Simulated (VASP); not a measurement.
# NaCl: density of states

NaCl, Fm-3m (no. 225), 2 atoms in the cell. R2SCAN; PAW potentials Cl, Na_pv (PBE set).

What the run is for: density of states.

## Input

INCAR:
```
METAGGA  = R2SCAN         # meta-GGA
ISMEAR   = -5             # smearing method
LWAVE    = F              # write WAVECAR
LCHARG   = F              # write CHGCAR
NBANDS   = 23             # bands
PREC     = Accurate       # precision mode
LASPH    = T              # aspherical terms in the spheres
LREAL    = F              # projectors in reciprocal space
ALGO     = Normal         # electronic algorithm
EDIFF    = 1E-6           # SCF threshold, eV
NELM     = 120            # most SCF steps
GGA_COMPAT= F            
ENCUT    = 520            # plane-wave cutoff, eV
EFERMI   = MIDGAP       
LMIXTAU  = T            
NEDOS    = 4001           # points of the DOS
LORBIT   = 11             # projections on sites
KPAR     = 2             
```

KPOINTS:
```
Automatic mesh
0
Gamma
  25 25 25
  0 0 0
```

POSCAR:
```
NaCl
1.0
    0.0000000000      2.7940632177      2.7940632177
    2.7940632177      0.0000000000      2.7940632177
    2.7940632177      2.7940632177      0.0000000000
Cl Na
1 1
Direct
    0.5000000000      0.5000000000      0.5000000000
    0.0000000000      0.0000000000      0.0000000000
```

Commands:
```
cat potpaw_PBE.64/Cl/POTCAR potpaw_PBE.64/Na_pv/POTCAR > POTCAR
mpirun -np 2 vasp_std > vasp.out
```

## Result

- Gap on the mesh (eV): 6.037
- Fermi level (eV): 2.016

VASP 6.6.1 took 1493 s on 2 cores (AMD EPYC 7R43 (Zen 3)), a shared host.
